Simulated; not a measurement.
**Trial structures of Zr₃TiB₄: starts and ends**

The calculation used an electronic-structure code, DFT PBE, scalar-relativistic, plane waves, PAW. All cells share a 420 eV cutoff and Γ-centred k meshes spaced about 0.3 Å⁻¹ or finer (0.25 for metals, 2π included). No spin polarisation in the final relaxations.

Each guess was relaxed in cell and atoms at zero pressure, within the symmetry of its start. All energies are static (0 K, no zero-point motion). Coordination counts B atoms around Ti and Zr (those within 1.25 times the shortest such distance or 1.15 times the sum of covalent radii, 1.27 where that leaves under three; a plus sign parts nearer from farther groups; the shortest distance is added where it exceeds 1.18 times the sum of covalent radii; a slash parts the counts of unlike sites).

```
guess                            made from  start group  V start (Å³/atom)  end group  V end (Å³/atom)      coordination at the end  gap on mesh (eV)  E over the lowest end (meV/atom)
    1  a cell proposed by chemical analogy        P-6m2               12.5      P-6m2             13.0  Zr 6/8+12 from 4.5 Å, Ti 12                 0                                 0
    2  a cell proposed by chemical analogy         Pmm2               11.4          ?                ?                            ?                 ?                                 ?
    3  a cell proposed by chemical analogy        P-6m2               12.5      P-6m2             13.1  Zr 6/12, Ti 8+12 from 4.2 Å                 0                                21
    4  a cell proposed by chemical analogy           Pm               11.4         Pm             12.9               Zr 6+1/7, Ti 6                 0                                43
```

Guess 2 as it starts:

```
Zr Ti B
1.0
     3.22000    0.00000    0.00000
     0.00000    3.25000    0.00000
     0.00000    0.00000    8.70000
Zr Ti B
3 1 4
Direct
  0.50000 0.00000 0.14600
  0.00000 0.50000 0.35400
  0.50000 0.50000 0.64600
  0.00000 0.00000 0.85400
  0.00000 0.50000 0.06000
  0.50000 0.50000 0.94000
  0.00000 0.00000 0.56000
  0.50000 0.00000 0.44000
```

Question: Predict the end of this guess and its energy over the lowest end.

Answer: It ends in space group Pmm2 (No. 25), with a = 3.191 Å, b = 3.475 Å, c = 9.265 Å, 12.8 Å³/atom and no gap. It lies 43 meV/atom over the lowest end, within the noise of guess 4 and so the highest of the set. Counting B atoms around Ti and Zr, this end has Zr 6+1/7, Ti 6+1 and the lowest (guess 1) has Zr 6/8+12 from 4.5 Å, Ti 12. This end holds B–B chains (shortest 1.85 Å); the lowest (guess 1) holds B–B nets (shortest 1.80 Å).

Space group Pmm2 (No. 25). a = 3.191 Å, b = 3.475 Å, c = 9.265 Å, α = 90.00°, β = 90.00°, γ = 90.00°
```json
{"atom": "Zr", "site": "1c", "symmetry": "mm2", "x": "0.5000", "y": "0.0000", "z": "0.1349"}
{"atom": "Zr", "site": "1b", "symmetry": "mm2", "x": "0.0000", "y": "0.5000", "z": "0.3612"}
{"atom": "Zr", "site": "1d", "symmetry": "mm2", "x": "0.5000", "y": "0.5000", "z": "0.6532"}
{"atom": "Ti", "site": "1a", "symmetry": "mm2", "x": "0.0000", "y": "0.0000", "z": "0.8610"}
{"atom": "B", "site": "1b", "symmetry": "mm2", "x": "0.0000", "y": "0.5000", "z": "0.0385"}
{"atom": "B", "site": "1d", "symmetry": "mm2", "x": "0.5000", "y": "0.5000", "z": "0.9362"}
{"atom": "B", "site": "1a", "symmetry": "mm2", "x": "0.0000", "y": "0.0000", "z": "0.5581"}
{"atom": "B", "site": "1c", "symmetry": "mm2", "x": "0.5000", "y": "0.0000", "z": "0.4568"}
```

The zero of energy is the elements' standard structures at the same level; no fitted shifts are applied.

Question: Is the lowest end bound against the elements?

Answer: Yes: its formation energy is −0.74 eV/atom. It lies below the elements, which doesn't yet make it stable against other compounds or structures.

The k mesh leaves some 4 meV/atom of noise in the energy of each metallic cell. A magnetic state wasn't ruled out in cells without spin, among them Pmm2. Cells relaxed within their symmetry can be saddle points. A lower structure may well exist outside this small set. Some candidate types were left out of the draw beforehand, so a known form may be missing.

The lowest cell is in effect an intergrowth: boron nets enclose Ti as in a diboride, while one Zr layer has no boron within bonding distance. Gathering boron into nets gives each atom three B–B bonds instead of the two in a chain, and metal d states mix with the net's π system. This probably outweighs the metal–boron contacts lost in the boron-free layer. Density does not explain the order, since the Pmm2 chain cell is more compact yet lies 43 meV/atom higher.

Guess 3, with Ti in the boron-poor position and Zr between the nets, costs 21 meV/atom. Size offers a likely reason: a shared layer spacing set by the nets and the larger Zr would stretch a close-packed Ti layer more than a Zr one. The two chain-like cells, guesses 2 and 4, cannot be ranked against each other.

The preference for nets fits the known dominance of the diboride in the Zr–B system. It also suggests a tendency to separate into diboride and metal rather than form a true mixed monoboride.

Run times: 8 of the runs behind this (PBE cell relaxation; inputs of 8 atoms) took 14 s to 3.3 min of wall time each (median 44 s), on one thread of Intel Xeon Platinum 8488C (Sapphire Rapids). Launch command: `dft run input.yaml --threads 1 --pin off --max-ram 2560MiB --backend cpu --events-out ev --progress --plain --runs-dir out`. The hosts were shared, and the program was a development build.
